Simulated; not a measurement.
# TaTe (Pm-3m): notebook

The runs below take TaTe through single point, with PBE.

Program: an electronic-structure code. These are calculated values, not measurements. Logs are shortened: lines on timing, memory, paths and dates and some standing lists are left out, and cuts for length are marked.

**1. Starting point**

It takes space group Pm-3m (No. 221, cubic). Conventional cell: a = 3.617 Å, b = 3.617 Å, c = 3.617 Å, α = 90.00°, β = 90.00°, γ = 90.00°. Ta (site symmetry m-3m) is surrounded by 8 Te at 3.13 Å. Te (site symmetry m-3m) has 8 Ta at 3.13 Å as nearest neighbours.

The cell was built by a generator and needn't be a form met in nature.

**2. Single point, PBE, 22.24 Å³/atom (volume scaled by 0.94)**

File input.yaml:

```yaml
crystal:
  lattice:
    - [3.5431096559, 0.0, 0.0]
    - [0.0, 3.5431096559, 0.0]
    - [0.0, 0.0, 3.5431096559]
  atoms:
    - { symbol: Ta, position: [0.0, 0.0, 0.0] }
    - { symbol: Te, position: [0.5, 0.5, 0.5] }
kpoints:
  mp_grid: { grid: [7, 7, 7] }
scf:
  occupations: { method: fermi_dirac, width: 0.05 }
hamiltonian:
  xc: pbe
  pseudopotentials: { kind: all_electron, lapw: { basis_error: 0.0005 } }
output:
  forces: true
  stress: true
  eigenvalues: true
```

Potentials or basis: all-electron LAPW, scalar-relativistic.

Launch:

```
$ dft run input.yaml --threads 1 --pin off --max-ram 3072MiB --backend cpu --events-out ev --progress --plain --runs-dir out
```

Standard output:

```text
Warning: RAYON_NUM_THREADS=1 ignored (pool sized by the plan → 1); use --threads N
LAPW: plane waves up to 7.652 Å⁻¹, error target 5.0e-4 eV per atom; small_component_spin mean_spin; Te in spheres of 1.502 Å, 24 of its electrons in bands, Dirac shells []; Ta in spheres of 1.566 Å, 37 of its electrons in bands, Dirac shells [] (how accurate: hamiltonian.pseudopotentials.lapw.basis_error, Limitations)
Engine: dft, aarch64-unknown-linux-gnu
Pseudopotentials: kind: all_electron
Pseudopotential: Ta, LAPW, valence charge 37, lapw/all_electron/scalar/gaussian/Ta, Koelling and Harmon's equation, gaussian nucleus
Pseudopotential: Te, LAPW, valence charge 24, lapw/all_electron/scalar/gaussian/Te, Koelling and Harmon's equation, gaussian nucleus
Functional definition: PBE
  parameter kappa = 0.804
  parameter beta = 0.06672455060314922
  exchange = pbe_x(kappa = kappa, mu = beta*pi^2/3)
  correlation = pbe_c(beta = beta)
Crystal: 2 atoms, lattice volume = 44.479 Å³
Basis set: ecut = 223.1033994233589 eV, 341 PW (Γ), exchange–correlation at level 2
Bands: 37, of which v1, the nominal top of the filled ones, is band 31 counted from 1 (30 counted from 0)
Symmetry: 48 space group operations
Space group: Pm-3m (ITA 221), of the structure as read, at distance tolerance 3.5e-5 Å
k-points: 20 of 343
Non-local potential: Ta, projectors of the file, none
Non-local potential: Te, projectors of the file, none
Initial density: superposition of atomic densities (chi_scale 0.1, normalization cell, long waves kept (reshape's long-wave potential 0.00 eV rms))
Initial wavefunctions: plane waves of lowest kinetic energy (no species holds an atomic orbital)
Functional: x = pbe(κ = 0.804, μ = 0.2195149727645171), c = pbe(β = 0.06672455060314922)
iter 1 solved again at ethr=1.17e-4 eV; its pass at ethr=1.00e-1 eV (dr2=7.15e-2 eV) is discarded
SCF iter   1: F=—  HF=-609452.979411 eV  |F-HF|=—  |Δ(HF+E_count)|=         —  Δρ=1.52e-2  dr2=7.21e-2  ethr=1.17e-4  ⟨swp⟩=3.1  Hψ=4896  notcnv=0
preconditioner: auto → Kerker (q_TF=auto, 2.876 Å⁻¹)  [metal: Δε(μ)=0.066 eV  Ē_g=17.128 eV  σ=0.050 eV  W_gap=0.30  n_scr=18 (ndim 8)  ℏωp=27.8 eV  f_vac=0.000  D(μ)=2.52/eV (n_scr^D=26)]
SCF iter   2: F=—  HF=-609452.901360 eV  |F-HF|=—  |Δ(HF+E_count)|=   7.81e-2  Δρ=9.03e-3  dr2=3.83e-2  ethr=1.17e-4  ⟨swp⟩=2.0  Hψ=2325  notcnv=0
SCF iter   3: F=—  HF=-609452.893057 eV  |F-HF|=—  |Δ(HF+E_count)|=   8.30e-3  Δρ=6.00e-3  dr2=1.39e-2  ethr=6.27e-5  ⟨swp⟩=2.0  Hψ=2207  notcnv=0
SCF iter   4: F=—  HF=-609452.890323 eV  |F-HF|=—  |Δ(HF+E_count)|=         —  Δρ=3.22e-3  dr2=4.85e-3  ethr=2.27e-5  ⟨swp⟩=2.0  Hψ=2207  notcnv=0
the basis was enlarged: its passes take 423.9 KiB over the memory plan, 1 of 1 planned eigensolver slots
SCF iter   5: F=—  HF=-609452.890882 eV  |F-HF|=—  |Δ(HF+E_count)|=   5.59e-4  Δρ=1.18e-3  dr2=6.90e-4  ethr=7.95e-6  ⟨swp⟩=2.0  Hψ=2205  notcnv=0
iter 6 solved again at ethr=6.63e-8 eV; its pass at ethr=1.13e-6 eV (dr2=4.05e-5 eV) is discarded
SCF iter   6: F=—  HF=-609452.890922 eV  |F-HF|=—  |Δ(HF+E_count)|=   4.08e-5  Δρ=2.93e-4  dr2=4.04e-5  ethr=6.63e-8  ⟨swp⟩=2.0  Hψ=3727  notcnv=0
SCF iter   7: F=—  HF=-609452.890932 eV  |F-HF|=—  |Δ(HF+E_count)|=   9.39e-6  Δρ=1.37e-4  dr2=1.61e-5  ethr=6.62e-8  ⟨swp⟩=2.0  Hψ=2206  notcnv=0
SCF iter   8: F=—  HF=-609452.890923 eV  |F-HF|=—  |Δ(HF+E_count)|=   8.42e-6  Δρ=8.37e-5  dr2=4.81e-6  ethr=2.64e-8  ⟨swp⟩=2.0  Hψ=2206  notcnv=0
SCF iter   9: F=—  HF=-609452.890923 eV  |F-HF|=—  |Δ(HF+E_count)|=   1.87e-7  Δρ=1.83e-5  dr2=2.07e-7  ethr=7.89e-9  ⟨swp⟩=2.0  Hψ=2206  notcnv=0
SCF iter  10: F=-609452.890923 eV  HF=-609452.890923 eV  |F-HF|=4.66e-10  |Δ(HF+E_count)|=   4.35e-8  Δρ=4.38e-6  dr2=3.95e-9  ethr=3.40e-10  ⟨swp⟩=2.0  Hψ=2206  notcnv=0
SCF 1 converged in 10 iterations: F = -609452.890923 eV  dr2 = 3.95e-9
SCF converged after 10 iterations
Free energy (F): -609452.890923 eV
Harris-Foulkes:  -609452.890923 eV  (|F-HF|=4.66e-10)
Internal energy: -609452.870547 eV  (E = F + TS)
E sigma→0 (E₀):  -609452.880735 eV
Entropy (-TS):   -0.020376 eV (-10.188 meV/atom)
Fermi energy:    20.027736 eV
--- Per-component energies (eV) ---
  E_band       = -3012.341236
  E_kinetic    = 669176.805332
  E_xc         = -13414.094341
  E_electrostatic = -1265215.581538  (all electrons and nuclei)
  E_smearing   = -0.020376  (= −TS)
  E_closure    = 0.000000  (closes the sum)
  E_atoms      = -609440.605344  (free atoms, spherical and without spin; not in F)
  Σ components = -609452.890923   (vs F -609452.890923, Δ=0.00e0)
  Basis errors (estimates in eV, not in F): energy 1.4e-4 per atom: plane waves 1.2e-4 (6.0e-5 summed), levels above the bands 3.4e-52, relativity 1.9e-8, radial functions 1.7e-5, core shells 8.2e-8; eigenvalues (radial functions only) 5.9e-7; not estimated: angular momenta, meshes, grids; target (lapw.basis_error) 5.0e-4; muffin-tin radii Te 1.502 Å, Ta 1.566 Å
--- Forces (eV/Å), atoms counted from 1 ---
  atom   1  Ta    -0.00000000    -0.00000000     0.00000000
  atom   2  Te     0.00000000    -0.00000000     0.00000000
  max |Σ_I F_I| component: 4.08e-30 eV/Å
--- Stress (GPa, compression-positive) ---
      -12.040025      -0.000000       0.000000
       -0.000000     -12.040025       0.000000
        0.000000       0.000000     -12.040025
  P = ⅓ Tr σ = -12.0400 GPa (-120.400 kbar)
--- Band table (eV; the first three rows and the last of 20) ---
  k-point 0: bands = ["-197.7982", "-197.7982", "-197.7982", "-197.7734", "-197.7734", "-140.4371", "-90.4772", "-90.4772", "-90.4772", "-48.7605", "-17.8206", "-17.8206", "-17.8023", "-17.8023", "-17.8023", "-15.1842", "-15.1842", "-15.1842", "-0.6742", "-0.6555", "-0.6555", "-0.6555", "-0.6367", "-0.6367", "-0.6367", "5.8273", "17.5481", "17.5481", "18.4351", "18.4351", "18.4351", "20.9831", "21.1605", "21.1605", "21.1605", "28.1070", "28.1070"]
  k-point 1: bands = ["-197.7982", "-197.7982", "-197.7982", "-197.7734", "-197.7734", "-140.4371", "-90.4772", "-90.4772", "-90.4772", "-48.7600", "-17.8205", "-17.8171", "-17.8040", "-17.8040", "-17.8022", "-15.2027", "-15.1814", "-15.1814", "-0.6743", "-0.6557", "-0.6550", "-0.6550", "-0.6380", "-0.6363", "-0.6363", "6.0479", "15.9996", "17.6641", "18.1275", "18.1275", "18.8676", "21.1927", "21.6426", "21.6426", "22.3838", "27.1153", "28.7432"]
  k-point 2: bands = ["-197.7982", "-197.7982", "-197.7982", "-197.7734", "-197.7734", "-140.4371", "-90.4773", "-90.4772", "-90.4772", "-48.7589", "-17.8202", "-17.8094", "-17.8078", "-17.8078", "-17.8020", "-15.2441", "-15.1752", "-15.1752", "-0.6746", "-0.6562", "-0.6541", "-0.6541", "-0.6410", "-0.6354", "-0.6354", "6.6418", "13.7991", "17.6068", "17.6068", "17.9557", "20.1055", "21.2669", "22.7422", "22.7422", "23.8878", "25.6074", "29.0225"]
  k-point 19: bands = ["-197.7982", "-197.7982", "-197.7982", "-197.7734", "-197.7734", "-140.4370", "-90.4773", "-90.4773", "-90.4773", "-48.7532", "-17.8187", "-17.8187", "-17.8172", "-17.7928", "-17.7928", "-15.2470", "-15.2443", "-15.2443", "-0.6796", "-0.6518", "-0.6518", "-0.6517", "-0.6396", "-0.6396", "-0.6396", "9.1533", "14.0462", "14.0462", "14.4199", "20.1589", "20.7869", "20.7869", "23.1790", "23.1790", "24.0733", "24.8779", "24.8779"]
```

Wall time 9.4 s (1 thread of Arm Neoverse V2, shared host); peak memory 0.3 GiB.

Results:

```
Free energy            : -609452.8909 eV
Pressure               : -12.0 GPa
Band gap on the k mesh : none (metal or under the smearing width)
```

**3. Single point, PBE, 22.71 Å³/atom (volume scaled by 0.96)**

Changes to input.yaml since step 2:

```diff
@@ -2,5 +2,5 @@
   lattice:
-    - [3.5431096559, 0.0, 0.0]
-    - [0.0, 3.5431096559, 0.0]
-    - [0.0, 0.0, 3.5431096559]
+    - [3.5680619545, 0.0, 0.0]
+    - [0.0, 3.5680619545, 0.0]
+    - [0.0, 0.0, 3.5680619545]
   atoms:
```

Potentials or basis: all-electron LAPW, scalar-relativistic.

Launch:

```
$ dft run input.yaml --threads 1 --pin off --max-ram 3072MiB --backend cpu --events-out ev --progress --plain --runs-dir out
```

Run time: 9.3 s. Hardware: 1 thread of Arm Neoverse V2, shared host; peak memory 0.3 GiB.

It converged, with:

* Free energy: -609452.8148 eV
* Pressure: -13.7 GPa
* Band gap on the k mesh: none (metal or under the smearing width)

**4. Single point, PBE, 23.19 Å³/atom (volume scaled by 0.98)**

Changes to input.yaml since step 3:

```diff
@@ -2,5 +2,5 @@
   lattice:
-    - [3.5680619545, 0.0, 0.0]
-    - [0.0, 3.5680619545, 0.0]
-    - [0.0, 0.0, 3.5680619545]
+    - [3.5926700559, 0.0, 0.0]
+    - [0.0, 3.5926700559, 0.0]
+    - [0.0, 0.0, 3.5926700559]
   atoms:
```

Launch:

```
$ dft run input.yaml --threads 1 --pin off --max-ram 3072MiB --backend cpu --events-out ev --progress --plain --runs-dir out
```

Wall time 9.3 s (1 thread of Arm Neoverse V2, shared host); peak memory 0.3 GiB.

Results (log left out):

```yaml
Free_energy: -609452.7295 eV
Pressure: -15.1 GPa
Band_gap_on_the_k_mesh: none (metal or under the smearing width)
```

**5. Single point, PBE, 23.66 Å³/atom**

Changes to input.yaml since step 4:

```diff
@@ -2,5 +2,5 @@
   lattice:
-    - [3.5926700559, 0.0, 0.0]
-    - [0.0, 3.5926700559, 0.0]
-    - [0.0, 0.0, 3.5926700559]
+    - [3.61694559, 0.0, 0.0]
+    - [0.0, 3.61694559, 0.0]
+    - [0.0, 0.0, 3.61694559]
   atoms:
```

Launch:

```
$ dft run input.yaml --threads 1 --pin off --max-ram 3072MiB --backend cpu --events-out ev --progress --plain --runs-dir out
```

Wall time 9.3 s (1 thread of Arm Neoverse V2, shared host); peak memory 0.3 GiB.

Results (log left out):

* Free energy: -609452.6363 eV
* Pressure: -16.4 GPa
* Band gap on the k mesh: none (metal or under the smearing width)

**6. Single point, PBE, 24.13 Å³/atom (volume scaled by 1.02)**

Changes to input.yaml since step 5:

```diff
@@ -2,5 +2,5 @@
   lattice:
-    - [3.61694559, 0.0, 0.0]
-    - [0.0, 3.61694559, 0.0]
-    - [0.0, 0.0, 3.61694559]
+    - [3.6408995701, 0.0, 0.0]
+    - [0.0, 3.6408995701, 0.0]
+    - [0.0, 0.0, 3.6408995701]
   atoms:
```

Potentials or basis: all-electron LAPW, scalar-relativistic.

Launch:

```
$ dft run input.yaml --threads 1 --pin off --max-ram 3072MiB --backend cpu --events-out ev --progress --plain --runs-dir out
```

It took 9.1 s on 1 thread of Arm Neoverse V2, shared host; peak memory 0.3 GiB.

It converged, with:

* Free energy: -609452.5363 eV
* Pressure: -17.5 GPa
* Band gap on the k mesh: none (metal or under the smearing width)

**7. Single point, PBE, 24.61 Å³/atom (volume scaled by 1.04)**

Changes to input.yaml since step 6:

```diff
@@ -2,5 +2,5 @@
   lattice:
-    - [3.6408995701, 0.0, 0.0]
-    - [0.0, 3.6408995701, 0.0]
-    - [0.0, 0.0, 3.6408995701]
+    - [3.6645424376, 0.0, 0.0]
+    - [0.0, 3.6645424376, 0.0]
+    - [0.0, 0.0, 3.6645424376]
   atoms:
```

Launch:

```
$ dft run input.yaml --threads 1 --pin off --max-ram 3072MiB --backend cpu --events-out ev --progress --plain --runs-dir out
```

Wall time 8.5 s (1 thread of Arm Neoverse V2, shared host); peak memory 0.3 GiB.

Results (log left out):

| Property | Result |
| --- | --- |
| Free energy | -609452.4304 eV |
| Pressure | -18.4 GPa |
| Band gap on the k mesh | none (metal or under the smearing width) |

**8. Single point, PBE, 25.08 Å³/atom (volume scaled by 1.06)**

Changes to input.yaml since step 7:

```diff
@@ -2,5 +2,5 @@
   lattice:
-    - [3.6645424376, 0.0, 0.0]
-    - [0.0, 3.6645424376, 0.0]
-    - [0.0, 0.0, 3.6645424376]
+    - [3.6878841016, 0.0, 0.0]
+    - [0.0, 3.6878841016, 0.0]
+    - [0.0, 0.0, 3.6878841016]
   atoms:
```

Launch:

```
$ dft run input.yaml --threads 1 --pin off --max-ram 3072MiB --backend cpu --events-out ev --progress --plain --runs-dir out
```

Wall time 8.5 s (1 thread of Arm Neoverse V2, shared host); peak memory 0.29 GiB.

The run converged. Its results:

| Quantity | Value |
| --- | --- |
| Free energy | -609452.3197 eV |
| Pressure | -19.1 GPa |
| Band gap on the k mesh | none (metal or under the smearing width) |
